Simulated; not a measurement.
An ordered 4-atom cell of Mg2SO on the zincblende lattice (R3m), relaxed with r2SCAN in a plane-wave code. It is trigonal, R3m (No. 160); conventional cell a = 3.594 Å, c = 18.089 Å, 16.86 Å³ an atom. O has 4 Mg at 1.96–2.15 Å; S has 4 Mg at 2.34–2.43 Å; Mg has 3 O at 2.15 Å and 1 S at 2.43 Å; Mg has 1 O at 1.96 Å and 3 S at 2.34 Å.

The axes x, y and z are those of this cell:
```yaml
crystal:
  lattice:
    - [1.79712, 1.03757, 6.02967]
    - [-1.79712, 1.03757, 6.02967]
    - [0.00000, -2.07514, 6.02967]
  atoms:
    - { symbol: O, position: [0.00111, 0.00111, 0.00111] }
    - { symbol: S, position: [0.50261, 0.50261, 0.50261] }
    - { symbol: Mg, position: [0.63672, 0.63672, 0.63672] }
    - { symbol: Mg, position: [0.10956, 0.10956, 0.10956] }
```

Unstrained: The PBE gap is direct at Γ: 1.314 eV. With r2SCAN the gap is 1.853 eV and direct, at Γ. The HSE06 gap is direct at Γ: 2.358 eV. Meshes: PBE 8×8×8, r2SCAN 8×8×8, HSE06 6×6×6. Strains are changes of length per length, and xy shears are angles. After each strain the atoms were relaxed again with r2SCAN within the symmetry that the strain leaves, so tilts or polar shifts that break it weren't tested; points keep the names that they have in the unstrained zone. No spin polarisation. The prototype was imposed, so other structures may be more stable.

**Question.** Apply biaxial +2.61 % in x and y, z held. How far does the gap move, against the unstrained cell?

**Answer.** PBE: the gap goes from 1.314 to 1.455 eV (+0.141 eV). r2SCAN: the gap goes from 1.853 to 2.004 eV (+0.151 eV). HSE06: the gap goes from 2.358 to 2.499 eV (+0.141 eV). The r2SCAN energy rises by 11.7 meV an atom.

**Question.** Estimate what xy shear, engineering strain (angle) +1.46 % does to the gap.

**Answer.** PBE: the gap goes from 1.314 to 1.265 eV (-0.049 eV). r2SCAN: the gap goes from 1.853 to 1.801 eV (-0.052 eV). The r2SCAN energy rises by 0.4 meV an atom.

Wall-clock times with 4 atoms in the input: PBE band structure, 5.7 s on 2 threads; PBE single point (2 runs), 2.7 to 9.4 s each on 4 threads; r2SCAN single point (3 runs), 6.3 to 21 s each on 2 to 4 threads; PBE relaxation, 25 s on 2 threads; r2SCAN relaxation, 37 s on 2 threads; HSE06 single point (2 runs), 75 s to 2.1 min each on 2 to 4 threads. They ran on Arm Neoverse V2. The times give a sense of scale, and aren't a controlled comparison. The hosts were shared, so the times are rough. The program was a development build.
